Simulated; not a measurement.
Notes on MnCl

```xyz
2
Lattice="-0.0043 2.6474 2.6412 2.6514 -0.0026 2.6395 2.6529 2.6471 -0.0041" Properties=species:S:1:pos:R:3 pbc="T T T"
Mn    2.6524    2.6275    2.6516
Cl    2.6246    0.0426    2.6460
```

Single point with PBE, spin-orbit coupling. Cutoff 420 eV, PAW datasets, 6×6×6 (shifted by 0.5, 0.5, 0.5 steps) k mesh, fermi-dirac filling (width 0.0289 eV).

Magnetic state (reached from a saved solution, and it need not be the lowest): Mn1 along (-0.48, -0.79, -0.38).

Moments: Mn1 4.03 μB of spin moment in Bader basins; net size 4.18 μB a cell.
Charges: Bader charges in e: Mn +0.91, Cl -0.91. In the mean Mn gives up most and Cl takes most.
At the Fermi level: It is a metal, with about 1.4 states/eV a cell as the mean within 0.25 eV of the Fermi level, mostly Mn d (76 %).
Forces: Nearly at rest: the largest force is 0.018 eV/Å.
Stress: The pressure is -1.3 GPa (compression positive), so with the atoms held at these fractions the cell would first shrink.

Origin: a cell with some sites substituted, so it need not be a known compound. Caveats: semilocal functionals often miss the gap of such magnets; the k mesh is coarse if the cell is a metal; the SCF threshold is loose for a stress.

Cost: the run behind this (2 atoms in its input) took 72 s on 2 threads (processor not recorded). The program was a development build.
